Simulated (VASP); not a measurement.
DyTe:

```
Dy Te
1.0
     3.69341    0.00000    0.00000
     0.00000    3.69341    0.00000
     0.00000    0.00000    3.69341
Dy Te
1 1
Direct
  0.00000 0.00000 0.00000
  0.50000 0.50000 0.50000
```

The cell comes from a database or a generator and needn't be the stable form of this composition.

Base run:

| Quantity | Value |
| --- | --- |
| Program | VASP 6.6.1 |
| Functional | PBEsol |
| Potentials or basis | VASP PAW PBE potentials, release 64 (Dy, Te) |
| Cutoff | 520 eV |
| k mesh | 5 × 5 × 5 |
| Occupations | gaussian, width 0.05 eV |
| Spin | collinear spin, ferromagnetic start |
| Starting moments | [5.0, 0.0] μB |
| Fixed moment | 4 μB |
| Hubbard terms | Dy f U = 7 eV |

Its results: pressure 8.2 GPa; site moments Dy +4.08; Te -0.02 μB.

Question: The run is repeated on the same cell with these changes: hubbard terms from Dy f U = 7 eV to Dy f U = 8 eV. What comes out?

Answer: Pressure 9.1 GPa; site moments Dy +4.02; Te -0.02 μB.

Caveats: the magnetic or orbital state may not be the lowest; the PAW data sets were made with another functional, which shifts forces and pressure a little; the total moment is fixed, so each spin has its own Fermi level.

Cost: of two timed runs behind this (PBEsol+U single point; inputs of 2 atoms), the shorter needed 74 s of wall time and the longer 75 s, on one MPI rank of Intel Xeon Platinum 8259CL (Skylake/Cascade Lake). Launch command: `mpirun -np 1 vasp_std > vasp.out`. The hosts were shared with other jobs.
